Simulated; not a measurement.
**Relaxing nickel (omega (AlB2-type))**

All numbers below come from DFT, LDA (PW92), plane waves (420 eV) with PAW, scalar-relativistic. The PAW files were generated under PBE, with cores re-solved for the functional.

k-point mesh 9×9×13, Fermi-Dirac smearing 0.05 eV, starting moments 0.80 ×3 μB. Cell and atoms relax.

Starting structure:

```yaml
crystal:
  lattice:
    - [3.95407, 0.00000, 0.00000]
    - [-1.97704, 3.42433, 0.00000]
    - [0.00000, 0.00000, 2.42385]
  atoms:
    - { symbol: Ni, position: [0.00000, 0.00000, 0.00000] }
    - { symbol: Ni, position: [0.33333, 0.66667, 0.50000] }
    - { symbol: Ni, position: [0.66667, 0.33333, 0.50000] }
```

Q: The pressure at the start is -13.7 GPa. By how much does the volume change?

A: From 10.94 to 10.23 Å³ per atom, -6.5 %. The final cell has a = 3.884 Å, c = 2.349 Å (c/a = 0.605).

Q: How much energy does the relaxation gain?

A: 33.8 meV per atom.

Q: Which magnetic state does it end in?

A: ferromagnetic, net 0.58 μB per atom; moments 0.62 ×2, 0.58 μB.

Timing: the run behind this (3 atoms in its input) took 57 s of wall time on 2 threads (processor not recorded). The program was a development build.
